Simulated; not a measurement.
Te2Os:

```
CELL_PARAMETERS angstrom
0.00000 3.35547 3.35547
3.35547 0.00000 3.35547
3.35547 3.35547 0.00000
ATOMIC_POSITIONS crystal
Os 0.00000 0.00000 0.00000
Te 0.25000 0.25000 0.25000
Te 0.75000 0.75000 0.75000
```

The cell comes from a database or a generator and needn't be the stable form of this composition.

Base run:

| Item | Value |
| --- | --- |
| Program | unnamed code |
| Functional | r2SCAN |
| Potentials or basis | built-in PAW |
| Cutoff | 500 eV |
| Density cutoff | 2000 eV |
| k mesh | 7 × 7 × 7 |
| Occupations | fermi-dirac, width 0.05 eV |
| Spin | no spin polarisation |

Its results: band gap on the k mesh none (metal or under the smearing width); pressure -9.1 GPa.

Q: The run is repeated on the same cell with these changes: functional from r2SCAN to RPBE; cutoff from 500 eV to 420 eV; density cutoff from 2000 eV to 1680 eV. What comes out?

A: Band gap on the k mesh none (metal or under the smearing width); pressure -5.9 GPa.

Caveats: the PAW data sets come from PBE, with cores solved anew for the run's functional, which leaves a small shift of forces and pressure; the potentials were made for another functional, which shifts forces and pressure (some runs).

Not every run made on this cell is shown here.

Wall-clock times with 3 atoms in the input: RPBE band structure, 5.1 s; r2SCAN band structure, 9.6 s. They ran on 2 threads of Arm Neoverse V1. Launch command: `dft run input.yaml --threads 2 --pin off --max-ram 5632MiB --backend cpu --events-out ev --progress --plain --runs-dir out`. Each time covers all that its run computed. The hosts were shared, so the times are rough. The program was a development build.
